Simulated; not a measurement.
# Single run: LaCoPO

input.yaml:

```yaml
crystal:
  lattice:
    - [4.00185, 0.0, 0.0]
    - [0.0, 4.00185, 0.0]
    - [0.0, 0.0, 8.011416]
  atoms:
    - { symbol: La, position: [0.25, 0.25, 0.1531] }
    - { symbol: La, position: [0.75, 0.75, 0.8469] }
    - { symbol: Co, position: [0.75, 0.25, 0.5] }
    - { symbol: Co, position: [0.25, 0.75, 0.5] }
    - { symbol: O, position: [0.75, 0.25, 0.0] }
    - { symbol: O, position: [0.25, 0.75, 0.0] }
    - { symbol: P, position: [0.25, 0.25, 0.626] }
    - { symbol: P, position: [0.75, 0.75, 0.374] }
  symmetry: { tolerance: 0.0003 }
kpoints:
  mp_grid: { grid: [5, 5, 3], shift: [0, 0, 0] }
magnetization:
  spin_polarized: false
scf:
  occupations: { method: gaussian, width: 0.0186 }
  max_iter: 80
hamiltonian:
  pseudopotentials: { kind: paw }
  xc: pbesol
basis:
  ecutwfc: 420
  ENCUT: 60
output:
  forces: true
  stress: true
  eigenvalues: true
```

Launch command:

```bash
dft run input.yaml --threads 1 --pin off --max-ram 2560MiB --backend cpu --events-out ev --progress --plain --runs-dir out
```

Origin of the cell: a known structure type with other elements, at an estimated volume, so it need not be a known compound.

Output:

```
Error: YAML parse error: error: line 28 column 3: unknown field `ENCUT`, expected one of ecutwfc, ecutrho_ratio, smooth_cutoff_half_width, xc_grid, low_memory, fft_grid_basis, precision, gaussian, splines
  --> <input>:28:3
   |
26 | basis:
27 |   ecutwfc: 420
28 |   ENCUT: 60
   |   ^ unknown field `ENCUT`, expected one of ecutwfc, ecutrho_ratio, smooth_cutoff_half_width, xc_grid, low_memory, fft_grid_basis, precision, gaussian, splines
29 | output:
30 |   forces: true
   |
```

Question: What is wrong with this input?

Answer: It holds a keyword of another program: `basis.ENCUT` typed as 60. The input was rejected before any iteration.

Cost: the run behind this (8 atoms in its input) lasted 0.02 s of wall time on one thread (processor not recorded). The program was a development build.
